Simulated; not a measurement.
# A S vacancy in zincblende BeS, 63 atoms, charge 0

All numbers below come from an electronic-structure code, DFT, PBEsol, PAW, plane waves.

Command:

```sh
dft run in.yaml --threads 8 --pin off --max-ram 17100MiB --runs-dir r --events-out ev --progress --plain
```

The input less its lattice and atoms:

```yaml
crystal:
  symmetry: { detect: false }
kpoints:
  mp_grid: { grid: [1, 1, 1], shift: [0.25, 0.25, 0.25] }
hamiltonian:
  xc: pbesol
scf:
  occupations: { method: fermi_dirac, width: 0.01 }
relax:
  f_tol: 0.03
  max_steps: 80
  escape_saddle: false
  adjacent_minimum: "off"
output:
  forces: true
  eigenvalues: true
  populations: true
```

Start:

```xyz
63
Lattice="9.6760 0.0000 0.0000 0.0000 9.6760 0.0000 0.0000 0.0000 9.6760" Properties=species:S:1:pos:R:3 pbc="T T T"
Be    0.0060    9.6544    0.0304
Be    9.6658    9.6600    4.8520
Be    0.0305    4.8450    9.6485
Be    9.6668    4.8265    4.8376
Be    4.8337    9.6512    0.0021
Be    4.8644    0.0234    4.8487
Be    4.8436    4.8421    0.0075
Be    4.8402    4.8572    4.8295
Be    2.4196    2.3623    9.6549
Be    2.4320    2.4022    4.8288
Be    2.4328    7.2616    9.6413
Be    2.4093    7.2603    4.8145
Be    7.3002    2.4129    9.6758
Be    7.2632    2.3887    4.8492
Be    7.2212    7.2682    9.6486
Be    7.2609    7.2342    4.8089
Be    2.4207    9.6520    2.4394
Be    2.4047    9.6711    7.2470
Be    2.4306    4.8128    2.4527
Be    2.4397    4.8564    7.2603
Be    7.2300    0.0257    2.4006
Be    7.2577    9.6521    7.2496
Be    7.2398    4.8343    2.4158
Be    7.2503    4.8421    7.2855
Be    9.6588    2.4174    2.4383
Be    9.6556    2.3989    7.2746
Be    9.6669    7.2485    2.4330
Be    9.6705    7.2566    7.2404
Be    4.8119    2.4282    2.4139
Be    4.8693    2.4142    7.2803
Be    4.8574    7.2243    2.3969
Be    4.8347    7.2822    7.2530
S     1.2132    1.2237    1.1950
S     1.1990    1.2118    6.0585
S     1.2010    6.0349    1.1957
S     1.1682    6.0224    6.0387
S     6.0310    1.1938    1.2342
S     6.0319    1.2122    6.0720
S     6.0365    6.0334    1.2267
S     3.6149    3.5995    1.2008
S     3.6427    3.6242    6.0499
S     3.6573    8.4380    1.1859
S     3.6067    8.4886    6.0475
S     8.4745    3.6268    1.2124
S     8.4588    3.6175    6.0591
S     8.4471    8.4761    1.1926
S     8.4730    8.4722    6.0510
S     3.6261    1.2481    3.6308
S     3.6118    1.2473    8.4681
S     3.6250    6.0224    3.6321
S     3.6048    6.0331    8.4488
S     8.4139    1.2385    3.5951
S     8.4306    1.1990    8.4919
S     8.4957    6.0355    3.6716
S     8.4744    6.0572    8.4881
S     1.1974    3.6550    3.6574
S     1.2130    3.6639    8.4818
S     1.1937    8.4609    3.6639
S     1.2148    8.4607    8.4448
S     6.0459    3.6311    3.6099
S     6.0423    3.6089    8.4547
S     6.0588    8.4711    3.6062
S     6.0395    8.4774    8.4945
```

Steps:

```json
{"step": "start", "energy less the first (eV)": "0.000", "largest force component (eV/Å)": "0.739"}
{"step": "1", "energy less the first (eV)": "-0.474", "largest force component (eV/Å)": "0.362"}
{"step": "2", "energy less the first (eV)": "-0.582", "largest force component (eV/Å)": "0.102"}
{"step": "3", "energy less the first (eV)": "-0.593", "largest force component (eV/Å)": "0.024"}
```

A structure on the way, about -0.58 eV from the start:

```xyz
63
Lattice="9.6760 0.0000 0.0000 0.0000 9.6760 0.0000 0.0000 0.0000 9.6760" Properties=species:S:1:pos:R:3 pbc="T T T"
Be    9.6704    9.6676    0.0100
Be    9.6622    9.6484    4.8548
Be    9.6705    4.8421    9.6580
Be    9.6700    4.8418    4.8346
Be    4.8448    9.6487    9.6653
Be    4.8364    9.6681    4.8454
Be    4.8345    4.8357    0.0001
Be    4.9195    4.9289    4.9296
Be    2.4223    2.4020    9.6735
Be    2.4351    2.4302    4.8423
Be    2.4309    7.2489    9.6574
Be    2.4189    7.2545    4.8328
Be    7.2609    2.4289    9.6569
Be    7.2571    2.4194    4.8361
Be    7.2535    7.2563    9.6580
Be    7.1608    7.1653    4.9165
Be    2.4133    9.6751    2.4234
Be    2.4286    9.6522    7.2505
Be    2.4329    4.8386    2.4415
Be    2.4258    4.8354    7.2603
Be    7.2396    9.6670    2.4339
Be    7.2528    9.6663    7.2533
Be    7.2384    4.8264    2.4224
Be    7.1708    4.9125    7.1764
Be    9.6619    2.4189    2.4208
Be    9.6560    2.4337    7.2470
Be    9.6507    7.2433    2.4331
Be    9.6648    7.2501    7.2511
Be    4.8370    2.4342    2.4339
Be    4.8393    2.4272    7.2577
Be    4.8354    7.2486    2.4177
Be    4.9223    7.1583    7.1585
S     1.2069    1.2087    1.2140
S     1.2099    1.2094    6.0485
S     1.2072    6.0444    1.2147
S     1.2087    6.0475    6.0491
S     6.0434    1.2089    1.2131
S     6.0442    1.2087    6.0489
S     6.0457    6.0493    1.2106
S     3.6305    3.6307    1.2137
S     3.6622    3.6670    6.0453
S     3.6267    8.4635    1.2135
S     3.6619    8.4268    6.0500
S     8.4571    3.6330    1.2121
S     8.4285    3.6639    6.0471
S     8.4582    8.4627    1.2115
S     8.4260    8.4309    6.0467
S     3.6290    1.2087    3.6360
S     3.6338    1.2084    8.4665
S     3.6637    6.0423    3.6691
S     3.6615    6.0442    8.4320
S     8.4636    1.2061    3.6385
S     8.4621    1.2082    8.4642
S     8.4218    6.0462    3.6662
S     8.4294    6.0400    8.4317
S     1.2059    3.6318    3.6340
S     1.2081    3.6299    8.4667
S     1.2064    8.4612    3.6328
S     1.2047    8.4607    8.4660
S     6.0383    3.6659    3.6715
S     6.0431    3.6647    8.4335
S     6.0395    8.4300    3.6672
S     6.0396    8.4254    8.4277
```

End:

```xyz
63
Lattice="9.6760 0.0000 0.0000 0.0000 9.6760 0.0000 0.0000 0.0000 9.6760" Properties=species:S:1:pos:R:3 pbc="T T T"
Be    9.6703    9.6711    9.6750
Be    9.6565    9.6584    4.8440
Be    9.6573    4.8402    9.6620
Be    9.6635    4.8356    4.8383
Be    4.8381    9.6583    9.6627
Be    4.8334    9.6643    4.8394
Be    4.8342    4.8352    9.6685
Be    4.9285    4.9282    4.9332
Be    2.4156    2.4164    0.0002
Be    2.4296    2.4318    4.8436
Be    2.4280    7.2513    9.6621
Be    2.4225    7.2487    4.8386
Be    7.2497    2.4299    9.6621
Be    7.2480    2.4223    4.8378
Be    7.2485    7.2490    9.6656
Be    7.1660    7.1697    4.9194
Be    2.4147    9.6721    2.4211
Be    2.4281    9.6577    7.2551
Be    2.4303    4.8396    2.4356
Be    2.4228    4.8354    7.2527
Be    7.2494    9.6586    2.4331
Be    7.2485    9.6636    7.2535
Be    7.2472    4.8349    2.4261
Be    7.1662    4.9149    7.1710
Be    9.6710    2.4163    2.4200
Be    9.6565    2.4308    7.2555
Be    9.6554    7.2514    2.4343
Be    9.6624    7.2494    7.2529
Be    4.8374    2.4317    2.4360
Be    4.8332    2.4222    7.2533
Be    4.8329    7.2492    2.4267
Be    4.9160    7.1687    7.1720
S     1.2085    1.2073    1.2118
S     1.2093    1.2083    6.0473
S     1.2093    6.0430    1.2131
S     1.2082    6.0449    6.0485
S     6.0434    1.2091    1.2127
S     6.0461    1.2071    6.0488
S     6.0455    6.0456    1.2110
S     3.6318    3.6308    1.2132
S     3.6662    3.6638    6.0466
S     3.6316    8.4609    1.2115
S     3.6610    8.4291    6.0475
S     8.4624    3.6308    1.2105
S     8.4297    3.6609    6.0465
S     8.4598    8.4599    1.2107
S     8.4293    8.4283    6.0465
S     3.6310    1.2096    3.6357
S     3.6319    1.2066    8.4650
S     3.6650    6.0414    3.6679
S     3.6623    6.0441    8.4328
S     8.4615    1.2071    3.6344
S     8.4612    1.2074    8.4640
S     8.4278    6.0431    3.6646
S     8.4305    6.0423    8.4319
S     1.2101    3.6310    3.6349
S     1.2097    3.6314    8.4647
S     1.2072    8.4603    3.6356
S     1.2078    8.4593    8.4639
S     6.0430    3.6643    3.6681
S     6.0446    3.6605    8.4330
S     6.0432    8.4298    3.6639
S     6.0437    8.4295    8.4331
```

The calculation finished and met its thresholds.

Time: 23 s of wall time on 8 threads of a Neoverse-V1 processor, on a host shared with other runs; peak host memory 1.3 GiB.

(1) How much energy did the relaxation gain, and which atom moved most?

The one k point has no symmetry partners, which can distort the end along one axis.

Answers

(1) 0.59 eV in 3 steps, from a start with small random displacements; atom 32 (Be) moved 0.16 Å, the median atom 0.04 Å (drift of the whole cell removed).
